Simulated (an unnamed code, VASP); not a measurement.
**CoO: VASP beside the unnamed code**

The input POSCAR:

```
CoO
1.0
    0.0000000000      2.2712396154      2.2712396154
    2.2712396154      0.0000000000      2.2712396154
    2.2712396154      2.2712396154      0.0000000000
Co O
1 1
Direct
    0.0000000000      0.0000000000      0.0000000000
    0.2500000000      0.2500000000      0.2500000000
```

File INCAR.step1:

```
PREC     = Accurate       # precision mode
ENCUT    = 520            # plane-wave cutoff, eV
ISMEAR   = 0              # smearing method
SIGMA    = 0.02           # smearing width, eV
LREAL    = False          # projectors in reciprocal space
LASPH    = True           # aspherical terms in the spheres
NELM     = 60             # most SCF steps
NBANDS   = 14             # bands
GGA      = PE             # functional
ALGO     = Normal         # electronic algorithm
EDIFF    = 1E-4           # SCF threshold, eV
LWAVE    = True           # write WAVECAR
LCHARG   = False          # write CHGCAR
```

The input INCAR.step2:

```
PREC     = Accurate       # precision mode
ENCUT    = 520            # plane-wave cutoff, eV
EDIFF    = 1E-6           # SCF threshold, eV
ISMEAR   = 0              # smearing method
SIGMA    = 0.02           # smearing width, eV
LREAL    = False          # projectors in reciprocal space
LASPH    = True           # aspherical terms in the spheres
NELM     = 60             # most SCF steps
ALGO     = Normal         # electronic algorithm
ISIF     = 2              # what is computed and relaxed
LWAVE    = False          # write WAVECAR
LCHARG   = False          # write CHGCAR
METAGGA  = R2SCAN         # meta-GGA
LMIXTAU  = True         
NBANDS   = 14             # bands
ISTART   = 1
```

KPOINTS

```
regular mesh
0
Gamma
  14 14 14
```

Input for the unnamed code:

```yaml
crystal:
  lattice:
    - [0.0, 2.2712396154, 2.2712396154]
    - [2.2712396154, 0.0, 2.2712396154]
    - [2.2712396154, 2.2712396154, 0.0]
  atoms:
    - { symbol: Co, position: [0.0, 0.0, 0.0] }
    - { symbol: O, position: [0.25, 0.25, 0.25] }
basis:
  ecutwfc: 500
kpoints:
  mp_grid: { grid: [14, 14, 14] }
hamiltonian:
  xc: r2scan
scf:
  occupations: { method: gaussian, width: 0.02 }
output:
  forces: true
  stress: true
  eigenvalues: true
```

Alike in both runs: task single point; functional r2SCAN; k mesh 14 × 14 × 14; occupations gaussian, width 0.02 eV; no spin polarisation.

|  | VASP | unnamed code |
| --- | --- | --- |
| version | VASP 6.6.1 | unnamed code |
| potentials or method | VASP PAW PBE potentials, release 64 (Co, O) | scalar-relativistic, plane waves, PAW |
| plane-wave cutoff (eV) | 520 | 500 |
| valence electrons in the cell | 15 | 23 |

The unnamed code gave:

- gap on the k mesh at the Fermi level (eV): none
- pressure (GPa): -22.5

Estimate VASP's values.

gap on the k mesh at the Fermi level (eV): none; pressure (GPa): -22.3.

A gap of «none» marks a metal or a gap that the smearing closes. The two sets of potentials don't hold the same shells in valence.

Caveats: so large a pressure means that the cell lies far from this level's equilibrium, or that cutoff or potentials fall short (VASP); the potentials were made for another functional, which shifts forces and pressure (VASP); an odd number of electrons without spin polarisation forces a metal; a magnetic or distorted state may lie lower; the run has no spin polarisation; semilocal functionals often make such compounds metallic where correlation or magnetic order opens a gap, which also shifts bond lengths. Spin polarisation is off, so any magnetic state and its effect on volume and gap are missing.

Time and hardware:

|  | VASP | unnamed code |
| --- | --- | --- |
| wall time | not given | 8.5 s |
| run on | 1 core | 1 thread |
| processor | Intel Xeon 6975P-C (Granite Rapids) | Arm Neoverse V1 |
| launch command | `mpirun -np 1 vasp_std > vasp.out` | `dft run input.yaml --threads 1 --pin off --max-ram 2560MiB --backend cpu --events-out ev --progress --plain --runs-dir out` |

Each run was timed once on a host shared with other jobs, which can slow it. A run may also have computed things that aren't shown. The unnamed code was a development build. These times show the scale of the cost.
